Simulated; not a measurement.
# Pressure against volume in Li2NiCl4

It was reached by relaxing an invented guess, and it needn't be the stable form of this composition.

These are results of an electronic-structure code, DFT PBE, scalar-relativistic, plane waves, PAW, not measurements. Cutoff 420 eV, Γ-centred 6×6×8 mesh (7-atom cell), Gaussian smearing of 0.02 eV, collinear spin.

Space group Cmmm (No. 65). a = 7.323 Å, b = 10.269 Å, c = 3.563 Å, α = 90.00°, β = 90.00°, γ = 90.00°
| atom | site | symmetry | x | y | z |
| --- | --- | --- | --- | --- | --- |
| Li | 4f | ..2/m | 0.2500 | 0.7500 | 0.5000 |
| Ni | 2a | mmm | 0.0000 | 0.0000 | 0.0000 |
| Cl | 4h | 2mm | 0.2239 | 0.0000 | 0.5000 |
| Cl | 4i | m2m | 0.5000 | 0.7354 | 0.0000 |

The cell was set to several volumes, with shape and atoms relaxed at each where symmetry leaves them free. Pressure is positive in compression, and energies count from the lowest row.

| row | V (Å³/atom) | P (GPa) | ΔE (meV/atom) | gap on mesh (eV) | largest moment (μB) |
| --- | --- | --- | --- | --- | --- |
| 1 | 16.843 | 4.43 | 28.0 | 1.11 | 1.47 |
| 2 | 17.417 | 3.01 | 14.7 | 1.15 | 1.48 |
| 3 | 17.991 | ? | ? | ? | ? |
| 4 | 18.565 | 0.83 | 1.4 | 1.22 | 1.49 |
| 5 | 19.140 | 0.00 | 0.0 | 1.26 | 1.49 |
| 6 | 19.714 | -0.69 | 1.3 | 1.29 | 1.50 |
| 7 | 20.288 | -1.28 | 4.9 | 1.32 | 1.50 |
| 8 | 21.053 | -1.92 | 12.6 | 1.35 | 1.50 |

Problem. Find B = −V·ΔP/ΔV from rows 4 and 6 and from rows 1 and 2, and from the two its slope B′ and its value B0 at zero pressure.

Solution. Rows 4 and 6 give −(18.565 + 19.714)/2 × (-0.69 − (0.83))/(19.714 − 18.565) = 25.3 GPa at a mean pressure of 0.07 GPa. Rows 1 and 2 give −(16.843 + 17.417)/2 × (3.01 − (4.43))/(17.417 − 16.843) = 42.4 GPa at a mean pressure of 3.72 GPa. So B′ = (42.4 − 25.3)/(3.72 − (0.07)) = 4.68 and B0 = 25.3 − 4.68 × (0.07) = 25.0 GPa. A third-order Birch–Murnaghan fit to all the energies gives B0 = 25.4 GPa and B′ = 4.8.

Problem. Estimate the pressure and energy of row 3.

Solution. From row 5, V0 = 19.140 × (1 + (0.00)/25.0) = 19.140 Å³/atom. Murnaghan's form P = (B0/B′)·[(V0/V)^B′ − 1] gives (25.0/4.68) × [(19.140/17.991)^4.68 − 1] = 1.80 GPa; the computed pressure is 1.82 GPa, so the estimate is off by -0.02 GPa. The work of compression from row 4, with the mean of the two pressures, gives ΔE = 1.4 + (1.80 + 0.83)/2 × (18.565 − 17.991)/160.2 × 1000 = 6.1 meV/atom (1 eV/Å³ = 160.2 GPa); the computed value is 6.1 meV/atom. Its largest moment is 1.48 μB.

Problem. Fit the gap against pressure through the other rows and estimate it at the computed pressure of row 3.

Solution. Over the 7 rows the mean pressure is 0.6257 GPa and the mean gap is 1.243 eV. The sums of products of deviations are S_xx = 32.43 and S_xy = -1.224, so the slope is -1.224/32.43 = -0.03774 (r = -0.99, rms misfit 0.01 eV). At 1.82 GPa the line gives 1.243 + (-0.03774) × (1.82 − 0.6257) = 1.20 eV. The computed value is 1.19 eV, so the line is off by +0.01 eV, less than the largest miss among the fitted rows (0.02 eV).

Kohn–Sham gaps at this level usually fall short of measured ones. No Hubbard U is applied to the 3d shell of Ni. The magnetic state reached may not be the lowest. All volumes keep the k mesh of the relaxed cell. A later test with randomly moved atoms came back to the same energy, though modes that don't fit the test's cell weren't probed.

Wall time of the runs with 7 atoms in the input, where recorded: PBE cell relaxation (2 runs), 12 s to 1.7 min each; PBE fixed-volume relaxation (7 runs), 76 s to 1.8 min each. They ran on one thread of Intel Xeon 6975P-C (Granite Rapids). Launch command: `dft run input.yaml --threads 1 --pin off --max-ram 2560MiB --backend cpu --events-out ev --progress --plain --runs-dir out`. Each time covers all that its run computed. The hosts were shared, and the program was a development build.
